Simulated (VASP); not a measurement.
# HfTe2 in VASP: a PBEsol single point

What does VASP give for HfTe2 built on the CdI2 prototype, strained and with displaced atoms, the cell held fixed? Runs: PBEsol.

The runs shown are made with VASP 6.6.1. PAW datasets, plane waves. No spin polarisation and no zero-point or thermal motion.

## (1) The system as given

The symmetry is P1 (No. 1, triclinic); conventional cell a = 4.056 Å, b = 4.080 Å, c = 6.818 Å, α = 89.0°, β = 88.6°, γ = 62.0°, 33.21 Å³ an atom. Near Hf stand 6 Te at 2.86–2.97 Å; near Te stand 3 Hf at 2.87–2.97 Å; near Te stand 3 Hf at 2.86–2.96 Å.

Coordinates:

```xyz
3
Lattice="4.0552 0.0656 -0.0491 -1.9708 3.5725 0.0354 -0.0835 0.0212 6.8177" Properties=species:S:1:pos:R:3 pbc="T T T"
Hf   -0.0623    0.0571    6.7712
Te    0.0480    2.4425    1.6916
Te    2.0000    1.3508    5.0863
```

## (2) PBEsol at this geometry

The input, INCAR:

```
ENCUT = 520.000000
SIGMA = 0.020000
EDIFF = 1.00e-07
GGA = PS
PREC = Accurate
IBRION = -1
ISIF = 2
ISMEAR = -1
NBANDS = 18
NELM = 120
NSW = 0
LASPH = .TRUE.
LCHARG = .TRUE.
LELF = .TRUE.
LWAVE = .FALSE.
LREAL = .FALSE.
```

The input, KPOINTS:

```
KPOINTS created by Atomic Simulation Environment
0
Gamma
6 6 4
0 0 0
```

The input, POSCAR:

```
Hf Te
 1.0000000000000000
     4.0552000000000001    0.0656000000000000   -0.0491000000000000
    -1.9708000000000001    3.5724999999999998    0.0354000000000000
    -0.0835000000000000    0.0212000000000000    6.8177000000000003
 Hf  Te
   1   2
Cartesian
 -0.0622966400000000  0.0570730300000000  6.7712040099999999
  0.0479695100000000  2.4425495099999996  1.6916213899999999
  1.9999565900000005  1.3507876299999999  5.0863326999999998
```

The run uses the recommended PBE PAW datasets (22 valence electrons a neutral cell).

Run with:

```
mpirun -np 1 vasp_std
```

Standard output, without the iteration lines:

```text
POSCAR found type information on POSCAR HfTe
 POSCAR found :  2 types and       3 ions
 -----------------------------------------------------------------------------
|                                                                             |
|                                                                             |
|     You enforced a specific xc type in the INCAR file but a different       |
|     I HOPE YOU KNOW WHAT YOU ARE DOING!                                     |
|                                                                             |
 -----------------------------------------------------------------------------

 LDA part: xc-table for (Slater+PW92), standard interpolation
 POSCAR, INCAR and KPOINTS ok, starting setup
 FFT: planning ... GRIDC
 FFT: planning ... GRID_SOFT
 FFT: planning ... GRID
 WAVECAR not read
 entering main loop
```

OSZICAR:

```text
N       E                     dE             d eps       ncg     rms          rms(c)
DAV:   1     0.777500528612E+02    0.77750E+02   -0.99292E+03  2848   0.102E+03
DAV:   2    -0.161482230580E+02   -0.93898E+02   -0.91539E+02  3606   0.202E+02
DAV:   3    -0.208628007827E+02   -0.47146E+01   -0.46969E+01  3568   0.371E+01
DAV:   4    -0.209485662756E+02   -0.85765E-01   -0.85731E-01  4128   0.560E+00
DAV:   5    -0.209494025644E+02   -0.83629E-03   -0.83625E-03  3606   0.457E-01    0.393E+01
DAV:   6    -0.198500550782E+02    0.10993E+01   -0.31269E+00  2908   0.748E+00    0.290E+01
DAV:   7    -0.197791617312E+02    0.70893E-01   -0.10212E+00  3052   0.521E+00    0.269E+00
DAV:   8    -0.197627673488E+02    0.16394E-01   -0.69221E-02  3062   0.141E+00    0.103E+00
DAV:   9    -0.197588105810E+02    0.39568E-02   -0.18173E-02  3428   0.692E-01    0.249E-01
DAV:  10    -0.197589561806E+02   -0.14560E-03   -0.22662E-03  3262   0.224E-01    0.125E-01
DAV:  11    -0.197589669538E+02   -0.10773E-04   -0.11646E-04  3312   0.549E-02    0.820E-02
DAV:  12    -0.197589631376E+02    0.38162E-05   -0.44314E-05  3486   0.303E-02    0.159E-02
DAV:  13    -0.197589617221E+02    0.14155E-05   -0.73244E-06  3040   0.121E-02    0.890E-03
DAV:  14    -0.197589621313E+02   -0.40917E-06   -0.90555E-07  3184   0.473E-03    0.870E-03
DAV:  15    -0.197589620337E+02    0.97593E-07   -0.85982E-08  2216   0.171E-03
   1 F= -.19758962E+02 E0= -.19758187E+02  d E =-.155044E-02
```

OUTCAR, selected sections:

```text
k-points           NKPTS =     76   k-points in BZ     NKDIM =     76   number of bands    NBANDS=     18

   NELECT =      22.0000    total number of electrons

   dimension x,y,z NGX =    30 NGY =   30 NGZ =   54
   dimension x,y,z NGXF=    60 NGYF=   60 NGZF=  108

  energy-cutoff  :      520.00
  volume of cell :       99.63
      direct lattice vectors                 reciprocal lattice vectors
     4.055200000  0.065600000 -0.049100000     0.244447090  0.134825804  0.002574626
    -1.970800000  3.572500000  0.035400000    -0.004499243  0.277443074 -0.000917829
    -0.083500000  0.021200000  6.817700000     0.001783831 -0.000469592  0.146700340

 k-points in reciprocal lattice and weights: KPOINTS created by Atomic Simulation Env
   0.00000000  0.00000000  0.00000000       0.007
   0.16666667  0.00000000  0.00000000       0.014
   0.33333333  0.00000000  0.00000000       0.014
   0.50000000  0.00000000  0.00000000       0.007
  -0.00000000  0.16666667  0.00000000       0.014
   0.16666667  0.16666667  0.00000000       0.014
   0.33333333  0.16666667  0.00000000       0.014
   0.50000000  0.16666667  0.00000000       0.014
[... 68 more k-points ...]

 E-fermi :   4.4783

 k-point     1 :       0.0000    0.0000    0.0000
  band No.  band energies     occupation
      1     -27.3729      2.00000
      2     -27.3657      2.00000
      3     -27.3363      2.00000
      4      -7.5286      2.00000
      5      -6.1784      2.00000
      6      -0.3788      2.00000
      7       1.9534      2.00000
      8       2.1187      2.00000
      9       4.3747      1.98884
     10       4.4848      0.84021
     11       4.6076      0.00311
     12       5.0719      0.00000
     13       5.2416      0.00000
     14       5.3566      0.00000
     15       8.0019      0.00000
     16       8.1999      0.00000
     17       8.3963      0.00000
     18       8.5194      0.00000

 k-point     2 :       0.1667    0.0000    0.0000
  band No.  band energies     occupation
      1     -27.3789      2.00000
      2     -27.3685      2.00000
      3     -27.3386      2.00000
      4      -7.2910      2.00000
      5      -6.1400      2.00000
      6      -0.0716      2.00000
      7       1.5774      2.00000
      8       2.1149      2.00000
      9       2.6849      2.00000
     10       3.7670      2.00000
     11       4.2602      1.99996
     12       5.0238      0.00000
     13       5.8320      0.00000
     14       6.0019      0.00000
     15       7.6990      0.00000
     16       8.2666      0.00000
     17       9.5010      0.00000
     18       9.6856      0.00000

 k-point     3 :       0.3333    0.0000    0.0000
  band No.  band energies     occupation
      1     -27.3986      2.00000
      2     -27.3690      2.00000
      3     -27.3405      2.00000
      4      -6.7157      2.00000
      5      -6.0802      2.00000
      6       0.2477      2.00000
      7       1.0289      2.00000
      8       1.3166      2.00000
      9       2.1913      2.00000
     10       3.0954      2.00000
     11       3.2104      2.00000
     12       4.7291      0.00001
     13       6.2281      0.00000
     14       6.5118      0.00000
     15       7.9203      0.00000
     16       8.6403      0.00000
     17       9.3965      0.00000
     18       9.8016      0.00000

 k-point     4 :       0.5000    0.0000    0.0000
  band No.  band energies     occupation
      1     -27.4091      2.00000
      2     -27.3695      2.00000
      3     -27.3405      2.00000
      4      -6.2930      2.00000
      5      -6.1221      2.00000
      6      -0.4119      2.00000
      7       1.1159      2.00000
      8       1.8945      2.00000
      9       2.1088      2.00000
     10       2.1734      2.00000
     11       3.0400      2.00000
     12       4.5928      0.00652
     13       6.1943      0.00000
     14       6.5388      0.00000
     15       7.7437      0.00000
     16       8.8593      0.00000
     17       9.1569      0.00000
     18      10.1889      0.00000

[... the tables of k-points 5 to 76 left out ...]

  Total       -2.4729067     -3.1255945     -0.9409041     -0.7690296      0.0462525      0.8960308
  in kB      -39.7654994    -50.2610249    -15.1301787    -12.3663568      0.7437614     14.4085950
  external PRESSURE =     -35.0522343 kB  Pullay stress =       0.0000000 kB

 POSITION                                       TOTAL-FORCE (eV/Angst)
 -----------------------------------------------------------------------------------
     -0.06230      0.05707      6.77120         0.035198      0.048315      0.318011
      0.04797      2.44255      1.69162         0.218668      0.000493     -0.264011
      1.99996      1.35079      5.08633        -0.253866     -0.048808     -0.054000
 -----------------------------------------------------------------------------------
    total drift:                                0.000034      0.000008      0.000036

  FREE ENERGIE OF THE ION-ELECTRON SYSTEM (eV)
  ---------------------------------------------------
  free  energy   TOTEN  =       -19.7589620337 eV

  energy  without entropy=      -19.7574115929  energy(sigma->0) =      -19.75818681
```

It took 56 s on 1 MPI rank of Intel Xeon 6975P-C, shared host; peak memory 0.3 GiB.

At the PBEsol level the bands overlap by 0.20 eV among the points of the k mesh: a metal or semimetal. Pressure: -3.51 GPa, and the largest force is 0.343 eV/Å, on atom 2 (Te).

Density in a lattice plane of the grid's cell (edges 4.06 and 6.82 Å, at 0.010 of the third edge), which holds Hf.

Ten even steps from '0' (0.01 e/Å³) to '9' (3.55 e/Å³):
```
98520000000148
54210000000024
11000000000001
00000000000000
00000000000000
00000000000000
00000000000000
00000000000000
00000000000000
00000000000000
00000000000000
00000000000000
00000000000000
00000000000000
00000000000000
00000000000000
00000000000000
33210000000013
88520000000147
99720000000159
```
Columns run along the first of these edges and rows up along the second, over one cell in 14 and 20 even steps from the bottom left corner. Atoms in the plane (fractional): Hf at (0.01, 0.99).

ELF in the same plane.

Ten even steps from '0' (0.01) to '9' (0.79):
```
02541234421363
55532466652255
22224788875322
00147899997521
11257899998631
11246899987521
00125789875310
00012456643100
00000112110000
00000000000000
00000122211000
00013567654200
00135799986410
11257999998521
11368999998631
01258999998631
11136898887311
55433577763245
13641245431364
00451123311451
```
Columns run along the first of these edges and rows up along the second, over one cell in 14 and 20 even steps from the bottom left corner. Atoms in the plane (fractional): Hf at (0.01, 0.99).

Both are smooth fields of the valence electrons: close to the nuclei they are not physical.

Maxima of ELF outside the ion cores: 0.92 beside Te, off the lines to its neighbours, 1.0 Å from Te; 0.87 on the Te–Hf line, 1.0 Å from Te.

## (3) Results

```
 level  gap (eV)  pressure (GPa)  largest force (eV/Å)
PBEsol    -0.20*           -3.51                 0.343
```

A negative gap is an overlap of bands. A star marks a gap among the mesh's points alone.

**Reading.** No gap over 0.02 eV opens. Spin-orbit coupling is left out, though the cell holds Hf (Z = 72); in an element this heavy it can shift bands and gaps by tenths of an eV. Forces up to 0.34 eV/Å (PBEsol) show atoms off their equilibrium places at that level.
